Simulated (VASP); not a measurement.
# ZnS: band structure

ZnS, P6_3mc (no. 186), 4 atoms in the cell. PBEsol; PAW potentials Zn, S (PBE set).

What the run is for: bands; k points a path segment: 32; Route: fixed density (ICHARG 11).

## Input

INCAR.step1:
```
GGA      = PS             # functional
ISMEAR   = 0              # smearing method
SIGMA    = 0.03           # smearing width, eV
LWAVE    = F              # write WAVECAR
LCHARG   = T              # write CHGCAR
NBANDS   = 42             # bands
PREC     = Accurate       # precision mode
LASPH    = T              # aspherical terms in the spheres
LREAL    = F              # projectors in reciprocal space
ALGO     = Normal         # electronic algorithm
EDIFF    = 1E-7           # SCF threshold, eV
NELM     = 120            # most SCF steps
GGA_COMPAT= F            
ENCUT    = 550            # plane-wave cutoff, eV
EFERMI   = MIDGAP        
```

INCAR.step2, as INCAR.step1 but for:
```
- LCHARG = T
+ LCHARG = F
+ ICHARG = 11
```

KPOINTS.step1:
```
Automatic mesh
0
Gamma
  8 8 5
  0 0 0
```

KPOINTS.step2:
```
path GMKGALHA,LM,KH
32
line-mode
reciprocal
 0.0000000000  0.0000000000  0.0000000000  G
 0.5000000000  0.0000000000  0.0000000000  M

 0.5000000000  0.0000000000  0.0000000000  M
 0.3333333333  0.3333333333  0.0000000000  K

 0.3333333333  0.3333333333  0.0000000000  K
 0.0000000000  0.0000000000  0.0000000000  G

 0.0000000000  0.0000000000  0.0000000000  G
 0.0000000000  0.0000000000  0.5000000000  A

 0.0000000000  0.0000000000  0.5000000000  A
 0.5000000000  0.0000000000  0.5000000000  L

 0.5000000000  0.0000000000  0.5000000000  L
 0.3333333333  0.3333333333  0.5000000000  H

 0.3333333333  0.3333333333  0.5000000000  H
 0.0000000000  0.0000000000  0.5000000000  A

 0.5000000000  0.0000000000  0.5000000000  L
 0.5000000000  0.0000000000  0.0000000000  M

 0.3333333333  0.3333333333  0.0000000000  K
 0.3333333333  0.3333333333  0.5000000000  H
```

POSCAR:
```
ZnS
1.0
    3.8110000000      0.0000000000      0.0000000000
   -1.9055000000      3.3004228138      0.0000000000
    0.0000000000      0.0000000000      6.2340000000
Zn S
2 2
Direct
    0.6666666667      0.3333333333      0.5000000000
    0.3333333333      0.6666666667      0.0000000000
    0.6666666667      0.3333333333      0.8850000000
    0.3333333333      0.6666666667      0.3850000000
```

Commands (each step's output is kept before the next begins):
```
cat potpaw_PBE.64/Zn/POTCAR potpaw_PBE.64/S/POTCAR > POTCAR
cp INCAR.step1 INCAR
cp KPOINTS.step1 KPOINTS
mpirun -np 1 vasp_std > vasp.out
cp INCAR.step2 INCAR
cp KPOINTS.step2 KPOINTS
mpirun -np 1 vasp_std > vasp.out
```

## Result

- Smallest gap over path and mesh (eV): 2.115
- Fermi level (eV): 3.128

Limits: PBEsol gaps are mostly well below measured ones.

VASP 6.6.1 took 507 s on 1 core (Intel Xeon 6975P-C (Granite Rapids)), a shared host.
